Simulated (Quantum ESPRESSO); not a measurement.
Wanted: the native input for a Quantum ESPRESSO 7.5 run.

| Property | Result |
| --- | --- |
| Task | single point |
| Functional | rev-vdW-DF2 |
| Potentials or basis | SSSP 1.3 efficiency PBE |
| Cutoff | 748 eV |
| Density cutoff | 5987 eV |
| k mesh | 10 × 10 × 1 |
| Occupations | cold, width 0.15 eV |
| Spin | collinear spin, ferromagnetic start |
| Starting moments | [1.0, 1.0, 1.0, 1.0, 0.0, 0.0] μB |
| Mixing beta | 0.3 |
| Most SCF iterations | 120 |
| SCF threshold | 1.2e-09 Ry |

Slab: Ni2C, a slab with vacuum.

```
CELL_PARAMETERS angstrom
2.49200 0.00000 0.00000
-1.24600 2.15814 0.00000
0.00000 0.00000 22.90200
ATOMIC_POSITIONS crystal
Ni 0.00000 0.00000 0.28382
Ni 0.33333 0.66667 0.37263
Ni 0.66667 0.33333 0.46144
Ni 0.00000 0.00000 0.55026
C 0.00000 0.00000 0.71618
C 0.33333 0.66667 0.71618
```

The cell was built by a generator and needn't be a form met in nature.

These files were run (other wordings do the same):

pw.in

```
&CONTROL
  calculation = 'scf'
  prefix = 'pwscf'
  outdir = './tmp'
  pseudo_dir = './pseudo'
  tprnfor = .true.
  tstress = .true.
  disk_io = 'nowf'
/
&SYSTEM
  ibrav = 0
  nat = 6
  ntyp = 2
  ecutwfc = 55
  ecutrho = 440
  nbnd = 55
  input_dft = 'vdw-df2-b86r'
  occupations = 'smearing'
  smearing = 'mv'
  degauss = 0.0110248
  nspin = 2
  starting_magnetization(1) = 0.0556
  starting_magnetization(2) = 0
/
&ELECTRONS
  conv_thr = 1.2d-09
  electron_maxstep = 120
  mixing_beta = 0.3
/
ATOMIC_SPECIES
Ni    58.6934 ni_pbe_v1.4.uspp.F.UPF
C     12.0110 C.pbe-n-kjpaw_psl.1.0.0.UPF
CELL_PARAMETERS angstrom
   2.4920000000    0.0000000000    0.0000000000
  -1.2460000000    2.1581353062    0.0000000000
   0.0000000000    0.0000000000   22.9020000000
ATOMIC_POSITIONS crystal
Ni     0.0000000000    0.0000000000    0.2838180072
Ni     0.3333333333    0.6666666667    0.3726312112
Ni     0.6666666667    0.3333333333    0.4614444153
Ni     0.0000000000    0.0000000000    0.5502576194
C      0.0000000000    0.0000000000    0.7161819928
C      0.3333333333    0.6666666667    0.7161819928
K_POINTS automatic
10 10 1 0 0 0
```

Potentials or basis: SSSP 1.3 efficiency PBE.

Command:

```console
$ OMP_NUM_THREADS=1 pw.x -in pw.in > pw.out
```

It gave:

The largest force is 0.369 eV/Å, the band gap on the k mesh is none (metal or under the smearing width) and the net moment is 2.89 μB per cell. The absolute moment is 3.30 μB per cell and the site moments are Ni +0.76, +0.77; C -0.00, +0.00 μB. The valence electrons inside the program's atomic spheres are Ni 16.63, 16.71; C 1.73.

Caveat: the potentials were made for another functional, which shifts forces and pressure.

Wall time 9.5 min on 1 thread of Intel(R) Xeon(R) 6975P-C (Granite Rapids), with other jobs on the host, peak memory 0.68 GiB.
